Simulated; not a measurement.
Level of theory: DFT PBE, scalar-relativistic, plane waves, PAW. All cells share a 420 eV cutoff and Γ-centred k meshes spaced at most about 0.3 Å⁻¹ (about 0.25 or finer for metals, 2π included). No spin polarisation.

All energies are static (0 K, no zero-point motion).

Compare these two cells of Ge₃Te₂Pt, each relaxed at this level.

A.

```cif
data_structure
_symmetry_space_group_name_H-M 'P6_3/mmc'
_symmetry_Int_Tables_number 194
_cell_length_a 6.7370
_cell_length_b 6.7370
_cell_length_c 10.2353
_cell_angle_alpha 90.000
_cell_angle_beta 90.000
_cell_angle_gamma 120.000
_cell_volume 402.32
loop_
_atom_site_label
_atom_site_type_symbol
_atom_site_symmetry_multiplicity
_atom_site_Wyckoff_symbol
_atom_site_fract_x
_atom_site_fract_y
_atom_site_fract_z
_atom_site_occupancy
Ge1 Ge 6 h 0.73456 0.86728 0.75000 1
Te1 Te 2 c 0.66667 0.33333 0.75000 1
Te2 Te 2 a 0.00000 0.00000 0.50000 1
Pt1 Pt 2 d 0.33333 0.66667 0.75000 1
```

B.

```cif
data_structure
_symmetry_space_group_name_H-M 'I4/mmm'
_symmetry_Int_Tables_number 139
_cell_length_a 5.1512
_cell_length_b 5.1512
_cell_length_c 11.3561
_cell_angle_alpha 90.000
_cell_angle_beta 90.000
_cell_angle_gamma 90.000
_cell_volume 301.33
loop_
_atom_site_label
_atom_site_type_symbol
_atom_site_symmetry_multiplicity
_atom_site_Wyckoff_symbol
_atom_site_fract_x
_atom_site_fract_y
_atom_site_fract_z
_atom_site_occupancy
Ge1 Ge 4 c 0.00000 0.50000 0.00000 1
Ge2 Ge 2 a 0.00000 0.00000 0.00000 1
Te1 Te 4 e 0.50000 0.50000 0.24068 1
Pt1 Pt 2 b 0.50000 0.50000 0.00000 1
```

Problem. Which would you expect to be lower, and how large is the difference?

Solution. B is lower, by 181 meV/atom. A has space group P6_3/mmc (No. 194), 33.5 Å³/atom and no gap on its mesh; B has space group I4/mmm (No. 139), 25.1 Å³/atom and no gap. Counting Ge or Te atoms around Pt (for each partner element, those within 1.25 times its shortest distance or 1.15 times the sum of covalent radii, where it is the nearest in units of that sum or under 1.3), A has Pt 3 and B has Pt 6. B holds Ge–Ge nets (shortest 2.58 Å); in A the shortest Ge–Ge distance is 2.68 Å, near bonding range too. The denser one is the lower, and pressure would at first widen the difference. Even the lower one lies +0.18 eV/atom against the reference forms of the elements (uncorrected), so neither is stable at this level. In A, Ge has 1 Pt at 2.34 Å, 2 Ge at 2.68 Å, 2 Te at 2.99 Å and 2 Te at 3.39 Å; Te on a site of symmetry -6m2 has 6 Ge at 3.39 Å and 3 Pt at 3.89 Å; Pt is surrounded by 3 Ge at 2.34 Å and 3 Te at 3.89 Å; 1 more site not described. In B, Ge on a site of symmetry mmm has 2 Ge at 2.58 Å and 2 Pt at 2.58 Å; around Te lie 1 Pt at 2.73 Å and 1 Ge at 2.94 Å; Pt is surrounded by 4 Ge at 2.58 Å and 2 Te at 2.73 Å; 1 more site not described. Both come from invented guesses. The lowest form computed isn't among them: it has space group P4/mmm (No. 123), 22.9 Å³/atom and lies 69 meV/atom below the best shown.

Spin–orbit coupling, which can matter for Pt and Te, is left out. Cells relaxed within their symmetry can be saddle points. Some types were kept out of the candidates beforehand, so the set may lack a known form.
